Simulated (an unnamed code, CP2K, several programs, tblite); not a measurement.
Energy against volume for an ordered 4-atom cell of In₂PN on the zincblende lattice (R3m), at fixed shape and fractional coordinates, computed by several methods (PBE and r2SCAN, where shown, with plane waves in the unnamed code); the cell shown is that of r2SCAN. With free coordinates or axes held, a curve is too stiff, and on another method's shape its minimum isn't the method's own volume. The symmetry is R3m (No. 160, trigonal); conventional cell a = 3.838 Å, c = 19.172 Å, 20.39 Å³ an atom. Around N lie 4 In at 2.17–2.29 Å; around P lie 4 In at 2.46–2.55 Å; around In lie 3 N at 2.29 Å and 1 P at 2.55 Å; around In lie 1 N at 2.17 Å and 3 P at 2.46 Å. Values at 0 K without nuclear motion; spin polarisation is off, and the phase may be a hypothetical one. Energies count from each curve's lowest point; fits are third-order Birch-Murnaghan.

```cif
data_structure
_symmetry_space_group_name_H-M 'R3m:H'
_symmetry_Int_Tables_number 160
_cell_length_a 3.8384
_cell_length_b 3.8384
_cell_length_c 19.1719
_cell_angle_alpha 90.000
_cell_angle_beta 90.000
_cell_angle_gamma 120.000
_cell_volume 244.63
loop_
_atom_site_label
_atom_site_type_symbol
_atom_site_symmetry_multiplicity
_atom_site_Wyckoff_symbol
_atom_site_fract_x
_atom_site_fract_y
_atom_site_fract_z
_atom_site_occupancy
N1 N 3 a 0.66667 0.33333 0.33300 1
P1 P 3 a 0.33333 0.66667 0.16903 1
In1 In 3 a 0.33333 0.66667 0.30190 1
In2 In 3 a 0.00000 0.00000 0.11273 1
```

Q: GFN2-xTB (tblite), on the shape of the cell shown, as a cluster of 108 atoms at the zone centre, gives
```
V (Å³/atom)  E (meV/atom)
     17.939         97.09
     19.163         25.44
     20.386          0.00
     21.609          5.15
     22.832         31.04
```
What equilibrium volume and bulk modulus follow?

A: V₀ = 20.73 Å³ an atom and B₀ = 60 GPa.

PBE, on the shape of its own relaxed cell:
```tsv
V (Å³/atom)	E (meV/atom)
19.728	21.59
20.357	5.17
20.987	0.00
21.616	4.31
22.246	16.58
```
V₀ = 21.00 Å³ an atom and B₀ = 80 GPa.

Q: PBE/DZVP (CP2K), on the shape of the cell shown, gives
```csv
V (Å³/atom),E (meV/atom)
17.939,172.43
19.163,58.84
20.386,7.17
21.609,0.00
22.832,24.73
```
What equilibrium volume and bulk modulus follow?

A: V₀ = 21.22 Å³ an atom and B₀ = 80 GPa.

light PBE (260 eV, its own mesh), on the shape of the cell shown:
```csv
V (Å³/atom),E (meV/atom)
18.755,79.76
19.570,40.42
20.386,11.60
21.201,0.00
22.017,7.83
22.832,34.70
```
The fit gives a pressure derivative B′ of -3.2, outside the usual 2 to 7: a trait of the method or a rough curve, so no modulus is quoted.

r2SCAN, on the shape of its own relaxed cell:
```
V (Å³/atom)  E (meV/atom)
     19.163         23.72
     19.774          5.56
     20.386          0.00
     20.997          5.09
     21.609         19.19
```
V₀ = 20.38 Å³ an atom and B₀ = 93 GPa.

Wall times, where recorded: PBE single point in the unnamed code (11 runs, 4 atoms), 1.1 to 3.7 s each on 2 threads; r2SCAN single point in the unnamed code (5 runs, 4 atoms), 8.8 to 9.7 s each on 2 threads. They ran on Arm Neoverse V1. The times give a sense of scale. The hosts were shared, so the times are rough. The unnamed code was a development build.
